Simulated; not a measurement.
Level of theory: DFT PBE, scalar-relativistic, plane waves, PAW. Cutoff 420 eV, Γ-centred 12×12×4 mesh (6-atom cell), Gaussian smearing of 0.02 eV, no spin polarisation.

Energies over the elements count from the elements' standard structures at the same level (O₂ as a molecule), with no fitted energy shifts. The references include crystalline Hg.

Problem. Give a relaxed trial structure of a monoclinic semiconductor made of Cd, Hg and O, with a gap near 0.9 eV, a formation energy near −0.55 eV/atom and about 17 Å³ per atom, in a cell of 6 atoms. Its symmetry should be C2 (No. 5).

Solution. CdHg2O3, space group C2 (No. 5). Around Cd lie 6 O at 2.32–2.45 Å; Hg has 2 O at 2.02–2.03 Å; O on a site of symmetry 1 is surrounded by 1 Hg at 2.02 Å and 3 Cd at 2.32–2.45 Å; around O on a site of symmetry 2 lie 2 Hg at 2.03 Å.

```
CELL_PARAMETERS angstrom
3.08809 -1.79365 0.00000
3.08809 1.79365 0.00000
-1.94444 0.00000 9.13096
ATOMIC_POSITIONS crystal
Cd 0.18125 0.81875 0.00000
Hg 0.78280 0.92345 0.32282
Hg 0.07655 0.21720 0.67718
O 0.44893 0.11693 0.87130
O 0.88307 0.55107 0.12870
O 0.62740 0.37260 0.50000
```

| Property | Result |
| --- | --- |
| Volume per atom | 16.86 Å³ |
| Density | 9.22 g/cm³ |
| Formation energy | −0.547 eV/atom |
| Gap on the 12×12×4 mesh of the 6-atom cell | 0.87 eV |

It was reached by relaxing an invented guess, and it needn't be the stable form of this composition. The answer needn't be unique; the calculation gave this one.

Spin–orbit coupling, which can matter for Hg, is left out. Kohn–Sham gaps at this level usually fall short of measured ones. The missing spin–orbit coupling can work the other way here. Symmetry constrained the relaxation, so the result can be a saddle point.

Wall times with 6 atoms in the input, where recorded: PBE single point, 9.4 s; PBE cell relaxation, 23 min. They ran on one thread of Intel Xeon Platinum 8259CL (Skylake/Cascade Lake). Launch command: `dft run input.yaml --threads 1 --pin off --max-ram 2560MiB --backend cpu --events-out ev --progress --plain --runs-dir out`. The times give a sense of scale, and aren't a controlled comparison. The hosts were shared, so the times are rough. The program was a development build.
